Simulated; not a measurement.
# WO₃ — 17O NMR of the central transition

Cell: an entry of the Crystallography Open Database (COD), its atoms then relaxed with PBE in this cell.

Space group P2_1/c (No. 14); a = 5.2610, b = 5.1280, c = 7.6500 Å, β = 92.05°.

```
site  Wyckoff  site symmetry       x       y       z
   W       4e              1  0.2550  0.2630  0.2863
  O5       4e              1  0.9584  0.0443  0.2083
  O9       4e              1  0.4494  0.9542  0.2084
 O13       4e              1  0.2519  0.3343  0.0077
```

One atom of each set is listed.

Method: Kohn–Sham DFT, PBE, plane waves and PAW, with spin–orbit coupling, 420 eV cutoff, Γ-centred 4×4×3 k-points, Fermi–Dirac smearing 0.02 eV.

17O has I = 5/2 and Q = -25.58 mb (Pyykkö 2018); at 9.4 T its Larmor frequency is ν₀ = 54.3 MHz. Only the quadrupole interaction is simulated: positions count from each site's isotropic chemical shift, and J coupling is left out, as are shift anisotropy and dipolar coupling, which fast spinning averages.

The O sites: O5 (4 atoms; 2 W at 1.83–2.00 Å, angle 156°); O9 (4 atoms; 2 W at 1.84–1.99 Å, angle 150°); O13 (4 atoms; 2 W at 1.77–2.16 Å, angle 154°).

Fitted components of the simulated spectrum:

```tsv
component	|C_Q| (MHz)	η
A	1.62	0.18
B	2.43	0.41
C	2.72	0.12
```

(1) Which site most likely gives which component?

Results:

(1) By the calculation, A is O13, B is O5, C is O9. At O13 V_zz points along the longer of its two bonds, to W (within 9°). At O5 V_zz points along the shorter of its two bonds, to W (within 9°).

Hardware: 1 thread of Arm Neoverse V2 (aarch64; 8 cores open to the job, memory cap 3.0 GiB, no GPU), a shared host with a load of 0.5 a core. Wall time 4.1 min, CPU time 4.1 min, peak memory 1.4 GiB.
